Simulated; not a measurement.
CdTe (wurtzite): a single-point calculation (PBE). The cell was relaxed with r2SCAN and then strained (epitaxial -2.0 % in the xy plane, free normal strain +1.51 %), with the atoms relaxed again with r2SCAN; k points keep the names of the unstrained zone.

The input:
```yaml
crystal:
  lattice:
    - [4.5414262208, 0.0, 0.0]
    - [-2.2707131104, 3.9329904766, 0.0]
    - [0.0, 0.0, 7.7108394914]
  atoms:
    - { symbol: Cd, position: [0.3333333333, 0.6666666667, 0.0038666058] }
    - { symbol: Cd, position: [0.6666666667, 0.3333333333, 0.5038666058] }
    - { symbol: Te, position: [0.3333333333, 0.6666666667, 0.3711333942] }
    - { symbol: Te, position: [0.6666666667, 0.3333333333, 0.8711333942] }
kpoints:
  mp_grid: { grid: [6, 6, 4] }
  band_path:
    path:
      - [0.0, 0.0, 0.0]
      - [0.5, 0.0, 0.0]
      - [0.3333333333, 0.3333333333, 0.0]
      - [0.0, 0.0, 0.5]
      - [0.5, 0.0, 0.5]
      - [0.3333333333, 0.3333333333, 0.5]
    npoints: 1
hamiltonian:
  xc: pbe
scf:
  occupations: { method: fermi_dirac, width: 0.02 }
  n_extra_bands: 5
output:
  forces: true
  stress: true
  eigenvalues: true
  write_density: true
  write_potential: true
  elf: true
  volumetric_format: npy
```

Command: `dft run input.yaml --threads 2 --pin off --max-ram 29491MiB --backend cpu --events-out ev --progress --plain --runs-dir out`.

**Question.** It took 5.1 s on 2 threads of AMD EPYC 7R13 Processor (Zen 3) (shared host). What peak of host memory did it reach?

**Answer.** About 0.45 GiB.

**Question.** What does the program print?

**Answer.** Main lines of the log:
```
scf.n_extra_bands = 5 over 36 filled bands (N_el = 72.0): the run solves 41 bands
Pseudopotential: Cd, paw, valence charge 20, recommended cutoff 420 eV (normal)
Pseudopotential: Te, paw, valence charge 16, recommended cutoff 420 eV (normal)
Functional definition: PBE
Crystal: 4 atoms, lattice volume = 137.726 Å³
Basis set: ecut = 420 eV, 2671 PW (Γ)
Symmetry: 12 space group operations
Space group: P63mc (ITA 186)
k-points: 21 of 144 (time reversal used)
SCF iter   1: HF=-30470.600833 eV  Δρ=1.37e-3  dr2=6.25e-3
preconditioner: auto → Resta (q_TF=auto, 2.449 Å⁻¹)  ε∞=4.3  [insulator: Δε(μ)=0.659 eV  σ=0.020 eV  ℏωp=19.0 eV]
SCF iter   2: HF=-30470.600397 eV  Δρ=7.97e-4  dr2=1.97e-3
SCF iter   3: HF=-30470.600237 eV  Δρ=4.01e-4  dr2=1.68e-4
SCF iter   4: HF=-30470.600234 eV  Δρ=1.22e-4  dr2=3.41e-5
SCF iter   5: HF=-30470.600255 eV  Δρ=4.09e-5  dr2=4.64e-6
SCF iter   6: HF=-30470.600262 eV  Δρ=1.26e-5  dr2=2.90e-7
SCF iter   7: HF=-30470.600262 eV  Δρ=5.68e-6  dr2=4.89e-8
SCF 1 converged in 7 iterations: F = -30470.600262 eV  dr2 = 4.89e-8
SCF converged after 7 iterations
Free energy (F): -30470.600262 eV
Fermi energy:    7.723365 eV
--- Forces (eV/Å), atoms counted from 1 ---
  atom   1  Cd      0.00000      0.00000      0.00375
  atom   2  Cd      0.00000      0.00000      0.00375
  atom   3  Te      0.00000      0.00000    -0.00376
  atom   4  Te      0.00000      0.00000    -0.00376
--- Stress (GPa, compression-positive) ---
        2.471247       0.000000       0.000000
        0.000000       2.471247       0.000000
        0.000000       0.000000       1.095609
  P = ⅓ Tr σ = 2.0127 GPa (20.127 kbar)
```
The trailing digits, and the zero of the energies, depend on the potentials and thresholds.

The file bands.tsv (bands near the Fermi energy, numbered from 0, rounded):
```tsv
# k_distance	band_31	band_32	band_33	band_34	band_35	band_36	band_37	band_38	band_39
# fermi_ev = 7.723365
# [0, 0, 0] at k_distance = 0.000000
# [0.5, 0, 0] at k_distance = 0.798780
# [0.3333333333, 0.3333333333, 0] at k_distance = 1.259955
# [0, 0, 0.5] at k_distance = 2.268284
# [0.5, 0, 0.5] at k_distance = 3.067064
# [0.3333333333, 0.3333333333, 0.5] at k_distance = 3.528240
# levels_relative_to = fermi_ev
0.000	-1.077	-1.077	-0.612	-0.347	-0.347	0.333	1.509	4.170	4.269
0.799	-4.153	-3.099	-2.133	-1.863	-1.130	2.182	2.197	3.573	4.756
1.260	-4.334	-3.333	-2.354	-2.354	-2.151	2.827	3.645	3.645	5.880
2.268	-3.255	-0.738	-0.738	-0.738	-0.738	1.767	1.767	4.719	4.719
3.067	-4.673	-1.926	-1.926	-1.683	-1.683	1.774	1.774	3.455	3.455
3.528	-4.591	-2.818	-2.818	-1.665	-1.665	2.351	2.351	4.458	4.458
```
In order the rows are Γ, M, K, A, L, H.

Planar averages along the third cell vector, from rho_z.tsv and v_z.tsv (valence density with its augmentation; electrostatic potential energy of an electron, of which only differences have a meaning):
```
z (Å)  ρ (e/Å³)  v_es (eV)
 0.00     1.257       3.20
 0.29     0.944       4.93
 0.71     0.223       7.75
 1.00     0.084       9.75
 1.29     0.059      10.76
 1.71     0.085      10.41
 2.00     0.136       8.52
 2.28     0.284       7.18
 2.57     0.645       7.97
 3.00     0.887       7.20
 3.28     0.750       3.74
 3.57     0.972       2.04
 4.00     1.175       4.10
 4.28     0.655       5.81
 4.57     0.223       7.75
 5.00     0.065      10.41
 5.28     0.061      10.89
 5.57     0.085      10.41
 5.85     0.136       8.52
 6.28     0.447       7.40
 6.57     0.818       8.44
 6.85     0.887       7.20
 7.28     0.803       2.50
 7.57     1.166       2.37
```

PBE gives a direct gap of 0.68 eV at Γ. Edges are sought over the mesh and the listed points. With the atoms held, the mean pressure is +2.01 GPa (compression positive).

The calculation is spin-unpolarised, and the structure need not be a phase that has been made.

Spin-orbit coupling is left out, which matters wherever the heavy atoms make up the band edges.
